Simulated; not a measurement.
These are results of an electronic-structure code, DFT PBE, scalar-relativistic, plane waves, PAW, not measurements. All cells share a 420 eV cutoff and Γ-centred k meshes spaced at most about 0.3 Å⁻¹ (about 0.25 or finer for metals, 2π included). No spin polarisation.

These are static total energies at zero pressure.

Compare these two cells of Sn₅Ge₂Se, each relaxed at this level.

A.

```
CELL_PARAMETERS angstrom
-3.48184 3.48184 4.35276
3.48184 -3.48184 4.35276
3.48184 3.48184 -4.35276
ATOMIC_POSITIONS crystal
Sn 0.77926 0.28424 0.00000
Sn 0.28424 0.28424 0.50498
Sn 0.77926 0.77926 0.49502
Sn 0.28424 0.77926 0.00000
Sn 0.30595 0.30595 0.00000
Ge 0.71541 0.21541 0.50000
Ge 0.21541 0.71541 0.50000
Se 0.85922 0.85922 0.00000
```

B.

```
CELL_PARAMETERS angstrom
5.54021 0.00000 0.00000
0.00000 5.54021 0.00000
0.00000 0.00000 6.54258
ATOMIC_POSITIONS crystal
Sn 0.50000 0.00000 0.25928
Sn 0.00000 0.50000 0.25928
Sn 0.50000 0.00000 0.74072
Sn 0.00000 0.50000 0.74072
Sn 0.00000 0.00000 0.00000
Ge 0.50000 0.50000 0.00000
Ge 0.00000 0.00000 0.50000
Se 0.50000 0.50000 0.50000
```

Task: Which would you expect to be lower, and how large is the difference?

Result: A is lower, by 40 meV/atom. A has space group I4mm (No. 107), 26.4 Å³/atom and no gap on its mesh; B has space group P4/mmm (No. 123), 25.1 Å³/atom and no gap. Counting Ge or Se atoms around Sn (for each partner element, those within 1.25 times its shortest distance or 1.15 times the sum of covalent radii, where it is the nearest in units of that sum or under 1.3; a plus sign parts groups by distance over the sum of covalent radii; the shortest distance is added where it exceeds 1.18 times the sum of covalent radii; a slash parts the counts of unlike sites), A has Sn 3/4 from 3.6 Å and B has Sn 2+4 from 3.3 Å/6 from 3.2 Å. The lower one is the more open, so pressure narrows the difference. Even the lower one lies +0.09 eV/atom against the reference forms of the elements (uncorrected), so neither is stable at this level. In A, around Sn on a site of symmetry m lie 1 Se at 2.90 Å, 2 Ge at 2.94 Å, 1 Sn at 3.13 Å, 5 Sn at 3.45–3.52 Å, 2 Ge at 3.69 Å and 1 Se at 3.75 Å; Ge is surrounded by 4 Sn at 2.94 Å, 6 Sn at 3.57–3.69 Å and 2 Se at 3.70 Å; Se is surrounded by 4 Sn at 2.90 Å, 4 Ge at 3.70 Å and 5 Sn at 3.75–3.89 Å; 1 more site not described. In B, Sn on a site of symmetry 2mm is surrounded by 4 Sn at 3.15–3.39 Å, 2 Se at 3.19 Å, 4 Ge at 3.19–3.25 Å and 4 Sn at 3.92 Å; Ge on its first site has 8 Sn at 3.25 Å, 2 Se at 3.27 Å and 4 Sn at 3.92 Å; around Se lie 8 Sn at 3.19 Å, 2 Ge at 3.27 Å and 4 Ge at 3.92 Å; 2 more sites not described. Both come from invented guesses. The lowest form computed isn't among them: it has space group R-3m (No. 166), 26.4 Å³/atom and lies 76 meV/atom below the best shown.

The zero gap of I4mm, P4/mmm may come from the functional, which often closes small gaps. Cells relaxed within their symmetry can be saddle points. Some types were kept out of the candidates beforehand, so the set may lack a known form.
